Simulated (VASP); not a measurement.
# LiF in VASP: relaxation of the atoms with PBE

Aim: the relaxation of the atoms of LiF with PBE.

All numbers are computed with VASP 6.6.1; they aren't measurements. Logs are shortened: lines on timing, memory, paths and dates and some standing lists are left out, and cuts for length are marked.

### Step 1. The structure

The cell holds a slab with vacuum, 12 atoms: a = 2.867 Å, b = 2.867 Å, c = 24.135 Å, α = 90.00°, β = 90.00°, γ = 90.00°.

The cell was built by a generator and needn't be a form met in nature.

### Step 2. Relaxation of the atoms, PBE

Input file INCAR:

```
ALGO     = Normal         # electronic algorithm
DIPOL    = 0.5 0.5 0.500
EDIFF    = 1E-6           # SCF threshold, eV
EDIFFG   = -0.01          # ionic threshold
ENCUT    = 520            # plane-wave cutoff, eV
GGA      = PE             # functional
IBRION   = 2              # ionic algorithm
IDIPOL   = 3            
ISIF     = 2              # what is computed and relaxed
ISMEAR   = 0              # smearing method
KPAR     = 8            
LASPH    = True           # aspherical terms in the spheres
LCHARG   = False          # write CHGCAR
LDIPOL   = True         
LREAL    = False          # projectors in reciprocal space
LWAVE    = False          # write WAVECAR
NELM     = 120            # most SCF steps
NSW      = 90             # ionic steps
PREC     = Accurate       # precision mode
SIGMA    = 0.03           # smearing width, eV
```

Input file KPOINTS:

```
k-points
0
Gamma
  9 9 1
```

Input file POSCAR:

```
LiF
1.0
    2.8666675000      0.0000000000      0.0000000000
    0.0000000000      2.8666675000      0.0000000000
    0.0000000000      0.0000000000     24.1352000000
Li F
6 6
Direct
    0.0000000000      0.0000000000      0.2900328200
    0.5000000000      0.5000000000      0.3740196900
    0.0000000000      0.0000000000      0.4580065600
    0.5000000000      0.5000000000      0.5419934400
    0.0000000000      0.0000000000      0.6259803100
    0.5000000000      0.5000000000      0.7099671800
    0.5000000000      0.5000000000      0.2900328200
    0.0000000000      0.0000000000      0.3740196900
    0.5000000000      0.5000000000      0.4580065600
    0.0000000000      0.0000000000      0.5419934400
    0.5000000000      0.5000000000      0.6259803100
    0.0000000000      0.0000000000      0.7099671800
```

Potentials or basis: VASP PAW PBE potentials, release 64 (Li_sv, F).

Started as:

```console
> cat potpaw_PBE.64/Li_sv/POTCAR potpaw_PBE.64/F/POTCAR > POTCAR
> mpirun -np 8 vasp_std > vasp.out
```

OUTCAR:

```text
EDIFF = 1E-6
   EDIFFG = -0.01
   ENCUT = 520
   GGA = PE
   IBRION = 2
   ISIF = 2
   ISMEAR = 0
   LASPH = True
   LREAL = False
   NELM = 120
   NSW = 90
   PREC = Accurate

 ion  position               nearest neighbor table
   1  0.000  0.000  0.290-   8 2.03   7 2.03   7 2.03   7 2.03   7 2.03
   2  0.500  0.500  0.374-   7 2.03   9 2.03   8 2.03   8 2.03   8 2.03   8 2.03
   3  0.000  0.000  0.458-   8 2.03   9 2.03   9 2.03   9 2.03   9 2.03  10 2.03
   4  0.500  0.500  0.542-  11 2.03  10 2.03  10 2.03  10 2.03  10 2.03   9 2.03
   5  0.000  0.000  0.626-  12 2.03  10 2.03  11 2.03  11 2.03  11 2.03  11 2.03
   6  0.500  0.500  0.710-  11 2.03  12 2.03  12 2.03  12 2.03  12 2.03
   7  0.500  0.500  0.290-   2 2.03   1 2.03   1 2.03   1 2.03   1 2.03
   8  0.000  0.000  0.374-   1 2.03   3 2.03   2 2.03   2 2.03   2 2.03   2 2.03
   9  0.500  0.500  0.458-   2 2.03   3 2.03   3 2.03   3 2.03   3 2.03   4 2.03
  10  0.000  0.000  0.542-   5 2.03   4 2.03   4 2.03   4 2.03   4 2.03   3 2.03
  11  0.500  0.500  0.626-   6 2.03   4 2.03   5 2.03   5 2.03   5 2.03   5 2.03
  12  0.000  0.000  0.710-   5 2.03   6 2.03   6 2.03   6 2.03   6 2.03

  LATTYP: Found a simple tetragonal cell.
 ALAT       =     2.8666675000
 C/A-ratio  =     8.4192533665

  Lattice vectors:

 A1 = (   2.8666675000,   0.0000000000,   0.0000000000)
 A2 = (   0.0000000000,   2.8666675000,   0.0000000000)
 A3 = (   0.0000000000,   0.0000000000,  24.1352000000)

Analysis of symmetry for initial positions (statically):
=====================================================================
 Subroutine PRICEL returns:
 Original cell was already a primitive cell.

 Routine SETGRP: Setting up the symmetry group for a
 simple tetragonal supercell.

 Subroutine GETGRP returns: Found 16 space group operations
 (whereof  8 operations were pure point group operations)
 out of a pool of 16 trial point group operations.

The static configuration has the point symmetry C_4v.
 The point group associated with its full space group is D_4h.

Analysis of symmetry for dynamics (positions and initial velocities):
=====================================================================
 Subroutine PRICEL returns:
 Original cell was already a primitive cell.

 Routine SETGRP: Setting up the symmetry group for a
 simple tetragonal supercell.

 Subroutine GETGRP returns: Found 16 space group operations
 (whereof  8 operations were pure point group operations)
 out of a pool of 16 trial point group operations.

The dynamic configuration has the point symmetry C_4v.
 The point group associated with its full space group is D_4h.

 Subroutine INISYM returns: Found 16 space group operations
 (whereof  8 operations are pure point group operations),
 and found     1 'primitive' translations

----------------------------------------------------------------------------------------

                                     Primitive cell

  volume of cell :     198.3378

  direct lattice vectors                    reciprocal lattice vectors
     2.866667500  0.000000000  0.000000000     0.348837108  0.000000000  0.000000000
     0.000000000  2.866667500  0.000000000     0.000000000  0.348837108  0.000000000
     0.000000000  0.000000000 24.135200000     0.000000000  0.000000000  0.041433259

  length of vectors
     2.866667500  2.866667500 24.135200000     0.348837108  0.348837108  0.041433259

  position of ions in fractional coordinates (direct lattice)
     0.000000000  0.000000000  0.290032820
     0.500000000  0.500000000  0.374019690
     0.000000000  0.000000000  0.458006560
     0.500000000  0.500000000  0.541993440
     0.000000000  0.000000000  0.625980310
     0.500000000  0.500000000  0.709967180
     0.500000000  0.500000000  0.290032820
     0.000000000  0.000000000  0.374019690
     0.500000000  0.500000000  0.458006560
     0.000000000  0.000000000  0.541993440
     0.500000000  0.500000000  0.625980310
     0.000000000  0.000000000  0.709967180

  ion indices of the primitive-cell ions
   primitive index   ion index
[... 44 lines left out ...]
  0.333333  0.000000  0.000000      4.000000
  0.444444  0.000000  0.000000      4.000000
  0.111111  0.111111  0.000000      4.000000
  0.222222  0.111111  0.000000      8.000000
  0.333333  0.111111  0.000000      8.000000
  0.444444  0.111111  0.000000      8.000000
  0.222222  0.222222  0.000000      4.000000
  0.333333  0.222222  0.000000      8.000000
  0.444444  0.222222  0.000000      8.000000
  0.333333  0.333333  0.000000      4.000000
  0.444444  0.333333  0.000000      8.000000
  0.444444  0.444444  0.000000      4.000000
   k-points           NKPTS =     15   k-points in BZ     NKDIM =     15   number of bands    NBANDS=     37
   number of dos      NEDOS =    301   number of ions     NIONS =     12
   total plane-waves  NPLWV = 103680
   dimension x,y,z NGX =    24 NGY =   24 NGZ =  180
   dimension x,y,z NGXF=    48 NGYF=   48 NGZF=  360
   ions per type =               6   6
   NGX,Y,Z   is equivalent  to a cutoff of  13.92, 13.92, 12.40 a.u.
   NGXF,Y,Z  is equivalent  to a cutoff of  27.84, 27.84, 24.80 a.u.
 SYSTEM =  unknown system
   PREC   = accura    normal or accurate (medium, high low for compatibility)
   ISTART =      0    job   : 0-new  1-cont  2-samecut
   ICHARG =      2    charge: 1-file 2-atom 10-const
   ISPIN  =      1    spin polarized calculation?
   LNONCOLLINEAR =      F non collinear calculations
   LSORBIT =      F    spin-orbit coupling
   LASPH  =      T    aspherical Exc in radial PAW
   ENCUT  =  520.0 eV  38.22 Ry    6.18 a.u.   5.33  5.33 44.88*2*pi/ulx,y,z
   NELM   =    120;   NELMIN=  2; NELMDL= -5     # of ELM steps
   EDIFF  = 0.1E-05   stopping-criterion for ELM
   LREAL  =      F    real-space projection
   EDIFFG = -.1E-01   stopping-criterion for IOM
   NSW    =     90    number of steps for IOM
   IBRION =      2    ionic relax: 0-MD 1-quasi-New 2-CG
   NFREE  =      1    steps in history (QN), initial steepest desc. (CG)
   ISIF   =      2    stress and relaxation
   ISYM   =      2    0-nonsym 1-usesym 2-fastsym
   POTIM  = 0.5000    time-step for ionic-motion
   TEBEG  =    0.0;   TEEND  =   0.0 temperature during run
   PSTRESS=    0.0 pullay stress
   NELECT =      60.0000    total number of electrons
   NUPDOWN=      -1.0000    fix difference up-down
   EMIN   =  10.00;   EMAX   =-10.00  energy-range for DOS
   EFERMI =   0.00;   METHOD = LEGACY
   ISMEAR =     0;   SIGMA  =   0.03  broadening in eV -4-tet -1-fermi 0-gaus
   EFERMI_NEDOS =   21; number of points for ismear=-14 and -15
   IALGO  =     38    algorithm
   IMIX   =      4    mixing-type and parameters
     AMIX     =   0.40;   BMIX     =  1.00
     AMIX_MAG =   1.60;   BMIX_MAG =  1.00
  volume/ion in A,a.u.               =      16.53       111.54
  Fermi-wavevector in a.u.,A,eV,Ry     =   1.098981  2.076772 16.432553  1.207759
  Thomas-Fermi vector in A             =   2.235367
   LORBIT       =      0    0 simple, 1 ext, 2 COOP (PROOUT), +10 PAW based schemes
   GGA     = PE    functional components
   LHFCALC =     F    Hartree Fock is set to
   AEXX    =    0.0000 exact exchange contribution
   IVDW    =     0    specifies the selected vdW correction
   LEPSILON=     F    determine dielectric tensor
   LRPA    =     F    only Hartree local field effects (RPA)
 conjugate gradient relaxation of ions
 non-spin polarized calculation
 Gauss-broadening in eV      SIGMA  =   0.03
  energy-cutoff  :      520.00
  volume of cell :      198.34
 maximum number of plane-waves:      5393
 NGX is ok and might be reduce to    24
   NGX = 11   NGY = 11   NGZ = 89

--------------------------------------- Ionic step        1  -------------------------------------------

 number of electron      59.9999972 magnetization

 Free energy of the ion-electron system (eV)
  ---------------------------------------------------
  ext. energy  EPLUGINS =         0.00000000
  ---------------------------------------------------
  free energy    TOTEN  =       -57.52355466 eV

  energy without entropy =      -57.52355466  energy(sigma->0) =      -57.52355466

------------------------ aborting loop because EDIFF is reached ----------------------------------------

  FORCE on cell =-STRESS in cart. coord.  units (eV):
  Direction    XX          YY          ZZ          XY          YZ          ZX
  --------------------------------------------------------------------------------------
  -------------------------------------------------------------------------------------
  Total       -1.3298893     -1.3298893     -0.0044319      0.0000000      0.0000000      0.0000000
  in kB      -10.7428750    -10.7428750     -0.0358009      0.0000000      0.0000000      0.0000000
  external PRESSURE =      -7.1738503 kB  Pullay stress =       0.0000000 kB
[... 119 lines left out ...]
  FREE ENERGIE OF THE ION-ELECTRON SYSTEM (eV)
  ---------------------------------------------------
  free  energy   TOTEN  =       -57.5434462608 eV

  energy  without entropy=      -57.5434462608  energy(sigma->0) =      -57.54344626

[... ionic steps 4 to 7 ...]

--------------------------------------- Ionic step        8  -------------------------------------------

 number of electron      59.9999944 magnetization

------------------------ aborting loop because EDIFF is reached ----------------------------------------
[... 87 lines left out ...]
--------------------------------------- Ionic step       10  -------------------------------------------

 number of electron      59.9999945 magnetization

 dipolmoment           0.000000      0.000000      0.000000 electrons x Angstroem

 Free energy of the ion-electron system (eV)
  ---------------------------------------------------
  ext. energy  EPLUGINS =         0.00000000
  ---------------------------------------------------
  free energy    TOTEN  =       -57.54458435 eV

  energy without entropy =      -57.54458435  energy(sigma->0) =      -57.54458435

 E-fermi :  -4.1437     XC(G=0):  -5.4885

 val. band max:       -4.3120163005   @ k =   0.4444   0.0000   0.0000
 cond. band min:       2.5168476561   @ k =   0.0000   0.0000   0.0000
 fundamental gap:      6.8288639566
 Fermi energy:        -4.1437215175

 k-point     1 :       0.0000    0.0000    0.0000
  band No.  band energies     occupation
      1     -45.5321      2.00000
      2     -45.5320      2.00000
      3     -45.4341      2.00000
      4     -45.4210      2.00000
      5     -45.4008      2.00000
      6     -45.3801      2.00000
[... 589 lines left out ...]
     36      10.1509      0.00000
     37      10.1785      0.00000

------------------------ aborting loop because EDIFF is reached ----------------------------------------

 vacuum level on the upper side and lower side of the slab       (xc-potential included)        -0.171        -0.171

  FORCE on cell =-STRESS in cart. coord.  units (eV):
  Direction    XX          YY          ZZ          XY          YZ          ZX
  --------------------------------------------------------------------------------------
  -------------------------------------------------------------------------------------
  Total       -1.3532295     -1.3532295     -0.1084911      0.0000000      0.0000000      0.0000000
  in kB      -10.9314174    -10.9314174     -0.8763932      0.0000000      0.0000000      0.0000000
  external PRESSURE =      -7.5797427 kB  Pullay stress =       0.0000000 kB
[... 27 lines left out ...]
  FREE ENERGIE OF THE ION-ELECTRON SYSTEM (eV)
  ---------------------------------------------------
  free  energy   TOTEN  =       -57.5445843466 eV

  energy  without entropy=      -57.5445843466  energy(sigma->0) =      -57.54458435

 reached required accuracy - stopping structural energy minimisation

 vacuum level on the upper side and lower side of the slab         3.185         3.185
```

Run time: 2.3 min. Hardware: 8 MPI ranks of Intel Xeon Platinum 8488C (Sapphire Rapids), shared host; peak memory 0.38 GiB.

What came out:

| Item | Value |
| --- | --- |
| Free energy | -57.5446 eV |
| Energy gained by relaxing | 1.8 meV/atom |
| Ionic steps | 10 |
| Largest force after relaxing | 0.009 eV/Å |
| Band gap on the k mesh | 6.83 eV, indirect (least direct gap 6.94 eV) |

Forces in eV/Å, atoms in the order of the input:
```
Li   0.000  0.000 -0.009
Li   0.000  0.000 -0.002
Li   0.000  0.000 -0.008
Li   0.000  0.000  0.008
Li   0.000  0.000  0.002
Li   0.000  0.000  0.009
F    0.000  0.000 -0.007
F    0.000  0.000 -0.001
F    0.000  0.000 -0.002
F    0.000  0.000  0.002
F    0.000  0.000  0.001
F    0.000  0.000  0.007
```

Step by step:
| step | energy change (eV) | largest force (eV/Å) | pressure (GPa) |
| --- | --- | --- | --- |
| 1 | 0.0000 | 0.3162 | -0.72 |
| 2 | -0.0141 | 0.1676 | -0.74 |
| 3 | -0.0199 | 0.0750 | -0.76 |
| 4 | -0.0205 | 0.0413 | -0.76 |
| 5 | -0.0206 | 0.0301 | -0.76 |
| 6 | -0.0208 | 0.0225 | -0.76 |
| 7 | -0.0209 | 0.0128 | -0.76 |
| 8 | -0.0209 | 0.0160 | -0.76 |
| 9 | -0.0209 | 0.0141 | -0.76 |
| 10 | -0.0210 | 0.0090 | -0.76 |

Final structure:
```yaml
crystal:
  lattice:
    - [2.86667, 0.00000, 0.00000]
    - [0.00000, 2.86667, 0.00000]
    - [0.00000, 0.00000, 24.13520]
  atoms:
    - { symbol: Li, position: [0.00000, 0.00000, 0.29140] }
    - { symbol: Li, position: [0.50000, 0.50000, 0.37331] }
    - { symbol: Li, position: [0.00000, 0.00000, 0.45803] }
    - { symbol: Li, position: [0.50000, 0.50000, 0.54197] }
    - { symbol: Li, position: [0.00000, 0.00000, 0.62669] }
    - { symbol: Li, position: [0.50000, 0.50000, 0.70860] }
    - { symbol: F, position: [0.50000, 0.50000, 0.28861] }
    - { symbol: F, position: [0.00000, 0.00000, 0.37381] }
    - { symbol: F, position: [0.50000, 0.50000, 0.45789] }
    - { symbol: F, position: [0.00000, 0.00000, 0.54211] }
    - { symbol: F, position: [0.50000, 0.50000, 0.62619] }
    - { symbol: F, position: [0.00000, 0.00000, 0.71139] }
```

Caveat: the cutoff is under 1.25 times the usual one of these potentials, so pressure, stress and relaxed cells hold a basis-set (Pulay) error. A hybrid or GW would open this gap; PBE tends to underestimate it.
